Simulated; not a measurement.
Theory: DFT PBE, scalar-relativistic, plane waves, PAW. The screen uses 420 eV, coarse Γ-centred meshes (up to 0.6 Å⁻¹ on the start cell), Gaussian smearing of 0.2 eV, tolerances of 0.08 eV/Å and 0.8 GPa and 16 steps at most, with the symmetry of each start kept. No spin polarisation. Energies are free energies per atom, good to about 0.1 eV/atom between metallic cells, end volumes are rough, and groups of ends are read at 0.1 Å.

Two unrelaxed guesses for TaTi4:

A.

```yaml
crystal:
  lattice:
    - [4.25677, 0.00000, 0.00000]
    - [0.00000, 4.25677, 0.00000]
    - [0.00000, 0.00000, 4.25677]
  atoms:
    - { symbol: Ti, position: [0.50000, 0.00000, 0.00000] }
    - { symbol: Ti, position: [0.00000, 0.50000, 0.00000] }
    - { symbol: Ti, position: [0.00000, 0.00000, 0.50000] }
    - { symbol: Ti, position: [0.00000, 0.00000, 0.00000] }
    - { symbol: Ta, position: [0.50000, 0.50000, 0.50000] }
```

B.

```yaml
crystal:
  lattice:
    - [-2.16029, 2.16029, 4.29939]
    - [2.16029, -2.16029, 4.29939]
    - [2.16029, 2.16029, -4.29939]
  atoms:
    - { symbol: Ti, position: [0.50000, 0.00000, 0.50000] }
    - { symbol: Ti, position: [0.00000, 0.50000, 0.50000] }
    - { symbol: Ti, position: [0.22770, 0.22770, 0.00000] }
    - { symbol: Ti, position: [0.77230, 0.77230, 0.00000] }
    - { symbol: Ta, position: [0.00000, 0.00000, 0.00000] }
```

Task: Which is lower as given, and which after relaxing?

Result: As given, A is lower by 1.18 eV/atom. Relaxed, B is lower by 0.26 eV/atom, so the order turns round. A goes from Pm-3m at 15.4 Å³/atom to Pm-3m at 18.7 Å³/atom and gains 0.24 eV/atom. B goes from I4/mmm at 16.1 Å³/atom to I4/mmm at 19.5 Å³/atom and gains 1.68 eV/atom. The closest pair in A goes from Ti–Ti at 2.13 Å to Ti–Ti at 2.27 Å. The closest pair in B goes from Ta–Ti at 1.96 Å to Ta–Ti at 2.50 Å. At the end: counting all near atoms (those within 1.25 times the shortest distance at each site; a plus sign parts nearer from farther groups; a slash parts the counts of unlike sites), A has Ta 12+8, Ti 2/6 and B has Ta 6, Ti 1+5/2+4. The lowest end among all the guesses of this search lies 0.60 eV/atom under the better of the two.

These runs have no spin–orbit coupling, which can matter for Ta.

Cost: of two of the runs behind this (PBE cell relaxation; inputs of 5 atoms), the shorter needed 12 s of wall time and the longer 48 s, on one thread of Intel Xeon at 2.7 GHz. Launch command: `dft run input.yaml --threads 1 --pin off --max-ram 2560MiB --backend cpu --events-out ev --progress --plain --runs-dir out`. The hosts were shared with other jobs. The program was a development build.
